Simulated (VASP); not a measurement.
# MgO: RPA energy, by functional

MgO, Fm-3m (no. 225), 2 atoms in the cell.

| Functional | RPA correlation energy, extrapolated (eV) | RPA correlation energy without the interpolated long-wave part (eV) | Correlation energy at the largest cutoff (eV) | Total energy with exact exchange and no correlation (eV) | Total energy in the RPA (eV) | Time (s) |
|---|---|---|---|---|---|---|
| PBE | -12.343 | -12.253 | -11.369 | -21.202 | -33.545 | 38 |
| PBEsol | -12.395 | -12.303 | -11.428 | -21.146 | -33.541 | 49 |
| r2SCAN | -11.813 | -11.732 | -10.869 | -21.423 | -33.237 | 86 |
| HSE06 | -11.550 | -11.472 | -10.611 | -21.425 | -32.975 | 102 |
| PBE0 | -11.392 | -11.316 | -10.460 | -21.419 | -32.811 | 72 |
| HF | -9.312 | -9.263 | -8.475 | -21.679 | -30.992 | 100 |

Limits: The cell's absolute correlation energy isn't converged; only differences at like settings carry meaning.

## Input of the first row

INCAR.step1:
```
SYSTEM = MgO
ALGO = Normal ; EDIFF = 1E-8
ENCUT = 500 ; GGA = PE
ISMEAR = 0 ; LASPH = .True.
LCHARG = .False. ; LREAL = .False.
LWAVE = .True. ; PREC = Accurate
SIGMA = 0.05
```

INCAR.step2:
```
SYSTEM = MgO
AEXX = 1.0 ; AGGAC = 0.0
ALDAC = 0.0 ; ALGO = Eigenval
EDIFF = 1E-8 ; ENCUT = 500
GGA = PE ; HFRCUT = -1
ISMEAR = 0 ; LASPH = .True.
LCHARG = .False. ; LHFCALC = .True.
LREAL = .False. ; LWAVE = .False.
NELM = 1 ; PREC = Accurate
PRECFOCK = Fast ; SIGMA = 0.05
```

INCAR.step3:
```
SYSTEM = MgO
ALGO = Exact ; EDIFF = 1E-8
ENCUT = 500 ; GGA = PE
ISMEAR = 0 ; LASPH = .True.
LCHARG = .False. ; LREAL = .False.
LWAVE = .True. ; NBANDS = 472
NELM = 1 ; PREC = Accurate
SIGMA = 0.05
```

INCAR.step4, as INCAR.step3 but for:
```
- ALGO = Exact
- LWAVE = .True.
- NELM = 1
+ ALGO = ACFDT
+ ESF_SPLINES = .True.
+ LWAVE = .False.
+ NOMEGA = 12
+ PRECFOCK = Fast
```

KPOINTS:
```
k-points
0
Gamma
  3 3 3
```

POSCAR:
```
MgO
1.0
    0.0000000000      2.0970013927      2.0970013927
    2.0970013927      0.0000000000      2.0970013927
    2.0970013927      2.0970013927      0.0000000000
Mg O
1 1
Direct
    0.0000000000      0.0000000000      0.0000000000
    0.5000000000      0.5000000000      0.5000000000
```

Commands (each step's output is kept before the next begins):
```
cat potpaw_PBE.64/Mg_GW/POTCAR potpaw_PBE.64/O_GW/POTCAR > POTCAR
cp INCAR.step1 INCAR
mpirun -np 4 vasp_std > vasp.out
cp INCAR.step2 INCAR
mpirun -np 4 vasp_std > vasp.out
cp INCAR.step3 INCAR
mpirun -np 4 vasp_std > vasp.out
cp INCAR.step4 INCAR
mpirun -np 4 vasp_std > vasp.out
```

Changes of row 3 against the first:
```
(steps 1 and 3)
- GGA = PE
+ METAGGA = R2SCAN
+ LMIXTAU = True
```

VASP 6.6.1 took 38 s on 4 cores (Intel Xeon Platinum 8259CL @ 2.50GHz (Skylake/Cascade Lake)), a shared host.
